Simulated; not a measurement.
Level of theory: DFT PBE, scalar-relativistic, plane waves, PAW. Settings: cutoff 420 eV, Γ-centred meshes spaced at most about 0.3 Å⁻¹, and about 0.25 Å⁻¹ or finer for metals (2π included), Gaussian smearing. No spin polarisation.

Temperature and zero-point effects are left out.

Two forms of Si4Ge2Ir were relaxed alike.

A.

```
Si Ge Ir
1.0
     3.92729    0.00000    0.00000
    -1.96365    3.40114    0.00000
     0.00000    0.00000   10.68790
Si Ge Ir
4 2 1
Direct
  0.33333 0.66667 0.73775
  0.33333 0.66667 0.27737
  0.00000 0.00000 0.51451
  0.00000 0.00000 0.96526
  0.66667 0.33333 0.38679
  0.33333 0.66667 0.05128
  0.00000 0.00000 0.73503
```

B.

```
Si Ge Ir
1.0
     4.01054    0.00000    0.00000
    -2.00527    3.47323    0.00000
     0.00000    0.00000   10.23174
Si Ge Ir
4 2 1
Cartesian
  0.0000 2.3155 0.6916
  0.0000 2.3155 3.0777
  2.0053 1.1577 9.5402
  2.0053 1.1577 7.1540
  0.0000 0.0000 3.8616
  0.0000 0.0000 6.3702
  0.0000 0.0000 0.0000
```

Question: Which would you expect to be lower, and how large is the difference?

Answer: B is lower, by 127 meV/atom. A has space group P3m1 (No. 156), 20.4 Å³/atom and no gap on its mesh; B has space group P-3m1 (No. 164), 20.4 Å³/atom and no gap. Counting Ir or Si atoms around Ge (for each partner element, those within 1.25 times its shortest distance or 1.15 times the sum of covalent radii, where it is the nearest in units of that sum or under 1.3; a slash parts the counts of unlike sites), A has Ge 4/6 and B has Ge 3. B holds Si–Si pairs (shortest 2.39 Å) and Ge–Ge pairs (shortest 2.51 Å); in A the shortest Si–Si distance is 3.29 Å and the shortest Ge–Ge distance is 3.93 Å. Both come from invented guesses.

Spin–orbit coupling, which can matter for Ir, is left out. Cells relaxed within their symmetry can be saddle points.
